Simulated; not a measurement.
The calculation used DFT PBE, scalar-relativistic, plane waves, PAW. Cutoff 420 eV, Γ-centred meshes of about 0.25 Å⁻¹ or finer for metals and 0.3 Å⁻¹ for insulators (2π included), Gaussian smearing. No spin polarisation.

Structures of TeW, relaxed with PBE:

A. Space group P4/nmm (No. 129), tetragonal, a = 3.903 Å, c = 7.503 Å. Te has 4 W at 2.77 Å; around W lie 4 W at 2.76 Å and 4 Te at 2.77 Å.

B. Space group R-3m (No. 166), trigonal, a = 3.337 Å, c = 30.719 Å. Te is surrounded by 3 W at 2.84 Å and 6 Te at 3.34 Å; W is surrounded by 3 W at 2.64 Å, 3 Te at 2.84 Å and 6 W at 3.34 Å.

C. Space group P6_3/m (No. 176), hexagonal, a = 9.557 Å, c = 4.562 Å. Te is surrounded by 4 W at 2.86–2.87 Å; W has 6 W at 2.69–2.76 Å and 4 Te at 2.86–2.87 Å.

With PBE the energies per atom relative to A are: B +114 meV, C −312 meV.

**Question.** Does r2SCAN, as single points on these cells at 500 eV, keep the order?

**Answer.** The order stays C < A < B.

```json
{"cell": "A", "group": "P4/nmm", "coarse PBE screen (meV/atom, to 10)": "0", "PBE, fine mesh (meV/atom)": "0", "r2SCAN at the PBE cell (meV/atom)": "0", "r2SCAN pressure (GPa)": "-1.8", "gap PBE (eV)": "0.00", "gap r2SCAN (eV)": "0.00"}
{"cell": "B", "group": "R-3m", "coarse PBE screen (meV/atom, to 10)": "110", "PBE, fine mesh (meV/atom)": "114", "r2SCAN at the PBE cell (meV/atom)": "194", "r2SCAN pressure (GPa)": "-1.4", "gap PBE (eV)": "0.00", "gap r2SCAN (eV)": "0.00"}
{"cell": "C", "group": "P6_3/m", "coarse PBE screen (meV/atom, to 10)": "-320", "PBE, fine mesh (meV/atom)": "-312", "r2SCAN at the PBE cell (meV/atom)": "-303", "r2SCAN pressure (GPa)": "-1.8", "gap PBE (eV)": "0.00", "gap r2SCAN (eV)": "0.00"}
```

Energies count from A, gaps are read on the mesh, and pressure is positive in compression.

Weakly bound directions are ill-defined at this level, which has no dispersion term (P4/nmm, R-3m, P6_3/m), and this can change margins and order among such cells. These runs have no spin–orbit coupling, which can matter for Te and W. With atoms moved at random, C came back. A and B had no clear such test and can be saddle points.

Wall-clock times with 4 to 12 atoms in the input, where recorded: r2SCAN single point (3 runs), 23 s to 1.8 min each; PBE cell relaxation (3 runs), 81 s to 6.2 min each. They ran on one thread of Intel Xeon 6975P-C (Granite Rapids). Launch command: `dft run input.yaml --threads 1 --pin off --max-ram 2560MiB --backend cpu --events-out ev --progress --plain --runs-dir out`. This isn't a like-for-like benchmark. The hosts were shared, so the times are rough. The program was a development build.
